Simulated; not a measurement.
# Competing defect configurations in cubic perovskite KZnF3, charge −1

Calculated with an electronic-structure code (density functional theory, PAW, plane waves); no spin–orbit coupling unless a column names it. Supercell K8Zn8F24Si, charge −1, a = 8.105 Å, b = 8.105 Å, c = 8.105 Å, α = 90.00°, β = 90.00°, γ = 90.00°, the single k point (¼, ¼, ¼). All starts hold the same atoms, so total energies compare directly. Each was relaxed with PBEsol in a fixed cell; other functionals are single points on PBEsol atoms.

Starts (places in fractions of the cell):
- start 1: Si started midway between two neighbours at (0.375, 0.375, 0.500)
- start 2: Si started at a second open point at (0.250, 0.500, 0.500)
- start 3: Si started on a F site and F started in the widest void, 3.51 Å apart at the start at (0.250, 0.250, 0.500; 0.500, 0.500, 0.250)
- start 4: an added Si started as a split pair with a Zn atom at (0.250, 0.250, 0.250)
- start 5: Si started on a Zn site and Zn started in the widest void, 2.87 Å apart at the start at (0.250, 0.250, 0.250; 0.500, 0.250, 0.500)
- start 6: Si started in the widest void at (0.500, 0.750, 0.500)

Problem. Which start is likely to end lowest, and by about how much?

Solution. PBEsol: start 5, by 0.14 eV over the next; HSE06: start 1, start 2, start 4, start 6 (one structure), by 0.06 eV over the next.

```
  start  PBEsol energy above the lowest (eV)  HSE06 energy above the lowest (eV)  moment (μB, PBEsol)      nearest atoms at the end (Å)
start 1                                 0.15                                0.01                  1.0  F 1.69, Zn 2.21, Zn 2.22, K 2.93
start 2                                 0.14                                0.00                  1.0  F 1.69, Zn 2.22, Zn 2.22, K 2.92
start 3                                 0.20                                0.06                  1.0  F 1.69, Zn 2.21, Zn 2.21, K 2.98
start 4                                 0.15                                0.01                  1.0  F 1.68, Zn 2.21, Zn 2.21, K 2.94
start 5                                 0.00                                0.43                  1.0    F 1.65, F 1.69, F 1.71, F 1.73
start 6                                 0.15                                0.01                  1.0  F 1.69, Zn 2.22, Zn 2.22, K 2.93
```

The functionals disagree on the lowest. By HSE06 the Boltzmann weight of the second against the lowest is about 0.5 at 1000 K, before site counts and vibrations. In start 1, start 2, start 3, start 4, start 5, start 6 an atom moved over 1.2 Å, so the end is another structure than the start's name says.

Nearest atoms count from the first placed atom, else from the first vacant site. Each end is a point of small forces, not tested as a minimum, and a lower structure may exist that no start reached. The ideal cubic host may itself distort, and open points of one kind can be equal by symmetry.

Wall time of the runs with 41 atoms in the input: PBEsol relaxation (6 runs), 1.9 to 6.6 min each; HSE06 single point (6 runs), 3.2 to 4.9 min each. They ran on 7 threads of Arm Neoverse V2. Launch command: `dft run in.yaml --threads 7 --pin off --max-ram 13300MiB --runs-dir r --events-out ev --progress --plain`. This isn't a like-for-like benchmark. The machines were shared, and the program was a development build.
